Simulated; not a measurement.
The calculation used an electronic-structure code, DFT PBE, scalar-relativistic, plane waves, PAW, and for the lanthanide a 4f-in-core norm-conserving potential. All cells share a 770 eV cutoff and Γ-centred k meshes spaced at most about 0.3 Å⁻¹ (about 0.25 or finer for metals, 2π included). No spin polarisation.

Each guess is relaxed in cell and atoms at zero pressure, on a coarse mesh first where it starts far from rest and then on a converged one. The steps can't lower the symmetry of the start, but it can rise. Energies are static (0 K, no zero-point motion).

Two unrelaxed guesses for Rb4ErP:

A.

```cif
data_structure
_symmetry_space_group_name_H-M 'I4/mmm'
_symmetry_Int_Tables_number 139
_cell_length_a 6.3041
_cell_length_b 6.3041
_cell_length_c 12.9697
_cell_angle_alpha 90.000
_cell_angle_beta 90.000
_cell_angle_gamma 90.000
_cell_volume 515.44
loop_
_atom_site_label
_atom_site_type_symbol
_atom_site_symmetry_multiplicity
_atom_site_Wyckoff_symbol
_atom_site_fract_x
_atom_site_fract_y
_atom_site_fract_z
_atom_site_occupancy
Rb1 Rb 4 d 0.00000 0.50000 0.25000 1
Rb2 Rb 4 c 0.00000 0.50000 0.00000 1
Er1 Er 2 a 0.00000 0.00000 0.00000 1
P1 P 2 b 0.50000 0.50000 0.00000 1
```

B.

```cif
data_structure
_symmetry_space_group_name_H-M 'F-43m'
_symmetry_Int_Tables_number 216
_cell_length_a 9.2816
_cell_length_b 9.2816
_cell_length_c 9.2816
_cell_angle_alpha 90.000
_cell_angle_beta 90.000
_cell_angle_gamma 90.000
_cell_volume 799.58
loop_
_atom_site_label
_atom_site_type_symbol
_atom_site_symmetry_multiplicity
_atom_site_Wyckoff_symbol
_atom_site_fract_x
_atom_site_fract_y
_atom_site_fract_z
_atom_site_occupancy
Rb1 Rb 16 e 0.12424 0.37576 0.62424 1
Er1 Er 4 b 0.50000 0.00000 0.00000 1
P1 P 4 c 0.25000 0.25000 0.25000 1
```

Question: Which guess leads to the lower structure, and by how much?

Answer: B ends lower, by 21 meV/atom. A: I4/mmm at 43.0 Å³/atom → I4/mmm at 61.4 Å³/atom; B: F-43m at 33.3 Å³/atom → F-43m at 48.4 Å³/atom. Counting Er or Rb atoms around P (for each partner element, those within 1.25 times its shortest distance or 1.15 times the sum of covalent radii, where it is the nearest in units of that sum or under 1.3; the shortest distance is added where it exceeds 1.18 times the sum of covalent radii), the end of A has P 4 and the end of B has P 12 from 4.3 Å. End of A. Conventional cell: a = 6.867 Å, c = 15.623 Å. Rb on a site of symmetry -4m2 is surrounded by 2 Rb at 3.91 Å; Er has 4 Rb at 3.43 Å; P is surrounded by 4 Rb at 3.43 Å; 1 more site not described. End of B. Conventional cell: a = 10.515 Å. Rb is surrounded by 6 Rb at 3.62–3.81 Å, 3 P at 4.35 Å and 3 Er at 4.37 Å; Er is surrounded by 12 Rb at 4.37 Å and 4 P at 4.55 Å; P has 12 Rb at 4.35 Å and 4 Er at 4.55 Å.

Ends held by symmetry can be saddle points. Neither end is the lowest form computed: that has space group P4/mmm (No. 123) and lies 0.82 eV/atom below the better end. Even the lowest of the cells shown lies +0.78 eV/atom against the elements. The k mesh leaves some 4 meV/atom of noise in the energy of each metallic cell. Some structure types and database cells were kept out of the candidates from the start, so a known form may be missing.

The lanthanide is trivalent by construction, without f bands, f moments or other valences. The reference runs of the other elements, and any phases without the lanthanide, used 420 eV, which shifts energies against them by under 10 meV/atom. The lanthanide's reference is the lowest of its hcp, dhcp and fcc cells.
